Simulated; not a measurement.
Level of theory: DFT PBE+D3(BJ), scalar-relativistic, plane waves, PAW. Plane waves to 420 eV, a 12×12×1 mesh through Γ for the 6-atom cell and 0.10 eV Gaussian smearing; no spin polarisation.

Formation energies are uncorrected and refer to the elements' standard structures at the same level.

Question: Propose a candidate for a two-dimensional metal with formula TiTe2, with a formation energy near −0.62 eV/atom and about 2.0 Å² per atom, in a cell of 6 atoms.

Answer: TiTe2, layer group p-3m1 (No. 72). Only a and b repeat, and vacuum parts the sheet from its images along c. Ti at height 1.77 Å has 6 Te at 2.74–2.77 Å; Te at height 3.50 Å has 3 Ti at 2.74 Å; Te at height 0.00 Å has 3 Ti at 2.77 Å.

```cif
data_structure
_symmetry_space_group_name_H-M 'P 1'
_symmetry_Int_Tables_number 1
_cell_length_a 3.6851
_cell_length_b 3.6851
_cell_length_c 43.6411
_cell_angle_alpha 90.000
_cell_angle_beta 90.000
_cell_angle_gamma 120.000
_cell_volume 513.23
loop_
_atom_site_label
_atom_site_type_symbol
_atom_site_fract_x
_atom_site_fract_y
_atom_site_fract_z
_atom_site_occupancy
Ti1 Ti 0.00000 0.00000 0.20118 1
Ti2 Ti 0.00000 0.00000 0.34876 1
Te1 Te 0.66667 0.33333 0.24091 1
Te2 Te 0.33333 0.66667 0.16070 1
Te3 Te 0.33333 0.66667 0.30903 1
Te4 Te 0.66667 0.33333 0.38924 1
```

The area per atom is 1.96 Å², the thickness between the outermost nuclei is 9.97 Å and the formation energy is −0.62 eV/atom. The gap on the 12×12×1 mesh of the 6-atom cell is 0 eV (a metal).

It was reached by relaxing an invented guess, and it needn't be the stable form of this composition. The answer needn't be unique; the calculation gave this one.

These runs have no spin–orbit coupling, which can matter for Te. A structure relaxed within its symmetry needn't be a true minimum.

Wall time of the runs with 6 atoms in the input, where recorded: PBE+D3(BJ) single point (2 runs), 14 to 55 s each; PBE+D3(BJ) cell relaxation (2 runs), 1.7 to 3.6 min each. They ran on one thread of Intel Xeon 6975P-C (Granite Rapids). Launch command: `dft run input.yaml --threads 1 --pin off --max-ram 2560MiB --backend cpu --events-out ev --progress --plain --runs-dir out`. Each time covers all that its run computed. The hosts were shared with other jobs. The program was a development build.
